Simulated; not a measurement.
The calculation used DFT PBE, scalar-relativistic, plane waves, PAW. All cells share a 420 eV cutoff and Γ-centred k meshes spaced about 0.3 Å⁻¹ or finer (0.25 for metals, 2π included). No spin polarisation.

This relaxed Zr₂ScF₃ cell comes from a structure search over trial cells.

```cif
data_structure
_symmetry_space_group_name_H-M 'P 1'
_symmetry_Int_Tables_number 1
_cell_length_a 5.5808
_cell_length_b 5.5808
_cell_length_c 8.0597
_cell_angle_alpha 90.000
_cell_angle_beta 90.000
_cell_angle_gamma 120.000
_cell_volume 217.39
loop_
_atom_site_label
_atom_site_type_symbol
_atom_site_fract_x
_atom_site_fract_y
_atom_site_fract_z
_atom_site_occupancy
Zr1 Zr 0.00000 0.00000 0.19788 1
Zr2 Zr 0.34377 0.00000 0.48852 1
Zr3 Zr 0.00000 0.34377 0.48852 1
Zr4 Zr 0.65623 0.65623 0.48852 1
Sc1 Sc 0.66667 0.33333 0.16722 1
Sc2 Sc 0.33333 0.66667 0.16722 1
F1 F 0.00000 0.34096 0.02128 1
F2 F 0.34096 0.00000 0.02128 1
F3 F 0.65904 0.65904 0.02128 1
F4 F 0.00000 0.68075 0.65276 1
F5 F 0.68075 0.00000 0.65276 1
F6 F 0.31925 0.31925 0.65276 1
```

Question: Is it a true minimum?

Answer: As far as tested, yes. The phonons at Γ show no imaginary mode. After random moves of the atoms it relaxes back. Other q points weren't tested. The optical modes at Γ run from 87 to 421 cm⁻¹ without the long-range field that lifts LO modes in polar insulators. Around Zr on a site of symmetry 3m lie 3 F at 2.38 Å, 3 Zr at 3.03 Å and 6 Sc at 3.23 Å; around Zr on a site of symmetry m lie 3 F at 2.28–2.30 Å, 7 Zr at 3.03–3.32 Å and 2 Sc at 3.17 Å; around Sc lie 3 F at 2.18 Å, 6 Zr at 3.17–3.23 Å and 3 Sc at 3.22 Å; F on its first site has 2 Sc at 2.18 Å and 1 Zr at 2.38 Å; 1 more site not described.

No dispersion correction is applied, so the spacing and binding between layers, chains or molecules are poorly described.

Wall-clock times, where recorded: PBE cell relaxation (12 atoms), 8.5 min on one thread; PBE phonon run, 18 min on 3 threads. They ran on Intel Xeon 6975P-C (Granite Rapids). Launch command of the longer: `dft run input.yaml --threads 3 --pin off --max-ram 7680MiB --backend cpu --events-out ev --progress --plain --runs-dir out`. This isn't a like-for-like benchmark. The hosts were shared, and the program was a development build.
